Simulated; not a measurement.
Crystal: TePd.

```
Pd Te
1.0
     3.63109    0.00000    0.00000
     0.00000    3.63109    0.00000
     0.00000    0.00000    3.63109
Pd Te
1 1
Direct
  0.00000 0.00000 0.00000
  0.50000 0.50000 0.50000
```

Measurements of this composition are mostly on another form, of space group No. 194.

Base run:

| Item | Value |
| --- | --- |
| Program | unnamed code |
| Functional | PBE |
| Potentials or basis | all-electron LAPW, scalar-relativistic |
| Cutoff | 189 eV (chosen from the basis error) |
| Basis error allowed | 0.001 eV/atom |
| k mesh | 5 × 5 × 5 |
| Occupations | gaussian, width 0.05 eV |
| Spin | no spin polarisation |
| Hubbard terms | Pd d U = 6 eV |

Its results: band gap on the k mesh none (metal or under the smearing width); pressure -9.7 GPa.

Question: The run is repeated on the same cell with these changes: functional from PBE to PBEsol; spin from no spin polarisation to collinear spin, ferromagnetic start. What comes out?

Answer: Band gap on the k mesh none (metal or under the smearing width); pressure -13.8 GPa; net moment 0.00 μB per cell.

Several settings changed at once, so the effect can't be laid on one alone.

Caveats: the k mesh is thin for a metal, which can move the energy by tens of meV per atom; U is the effective U less J, on atomic orbitals that reach past the spheres; the U is typed as a test and isn't derived for this compound; U without spin polarisation on a metal has little footing (some runs); the starting moments weren't kept (some runs).

Wall time of the runs with 2 atoms in the input: PBE+U single point, 3.8 s; PBEsol+U single point, 12 s. They ran on one thread of Arm Neoverse V2. Launch command: `dft run input.yaml --threads 1 --pin off --max-ram 3072MiB --backend cpu --events-out ev --progress --plain --runs-dir out`. Each time covers all that its run computed. The hosts were shared, and the program was a development build.
